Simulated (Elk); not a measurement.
An alchemical path at a fixed count of electrons

In a virtual crystal each site holds one averaged atom with a fractional nuclear charge, a model of a random alloy or of doping without local disorder.

The cell is held:

```
cell (Å)
  0.0000 2.4300 2.4300
  2.4300 0.0000 2.4300
  2.4300 2.4300 0.0000
atom  nuclear charge  fractional position
  1  33.57  0.0000 0.0000 0.0000
  2  32.43  0.5000 0.5000 0.5000
```

The cell is a prototype at a set volume, not relaxed; it needn't be the stable phase.

All numbers are TB-mBJ results (scalar-relativistic) from Elk 11.2.3 (with local patches), with a Γ-centred 11×11×11 k mesh, Fermi–Dirac smearing of 0.027 eV, R·Kmax = 7.5, lmax = 8, sphere radii Z=33.57 2.18, Z=32.43 2.18 bohr, no spin polarisation. Methods: all-electron APW+lo with Dirac cores.

Elk's basis wasn't converged run by run.

Atoms 1, 2 change charge, one up and one down. A fractional atom takes the basis of the next heavier element. N(EF) comes from the interpolated density of states, gaps from the mesh and a band path.

| charges | gap (eV) | N(EF), interpolated DOS (states/eV/atom) | sphere electrons − Z, atom 1 | interstitial electrons |
| --- | --- | --- | --- | --- |
| 32.07 (Ge–As), 33.93 (As–Se) | 0.00 | 0.20 | -1.828 | 3.685 |
| 32.57 (Ge–As), 33.43 (As–Se) | 0.00 | 0.17 | -1.896 | 3.777 |
| 33.07 (As–Se), 32.93 (Ge–As) | 0.00 | 0.14 | ? | 3.803 |
| 33.57 (As–Se), 32.43 (Ge–As) | 0.00 | 0.19 | -1.875 | 3.757 |

(1) What belongs in the row "33.07 (As–Se), 32.93 (Ge–As)", column "sphere electrons − Z, atom 1"?

Answers

(1) -1.898.

Timing: 4 timed runs behind this (inputs of 2 atoms) took 67 to 89 s of wall time each, on one thread of Arm Neoverse N1. Launch command: `OMP_NUM_THREADS=1 elk`. The hosts were shared, so the times are rough.
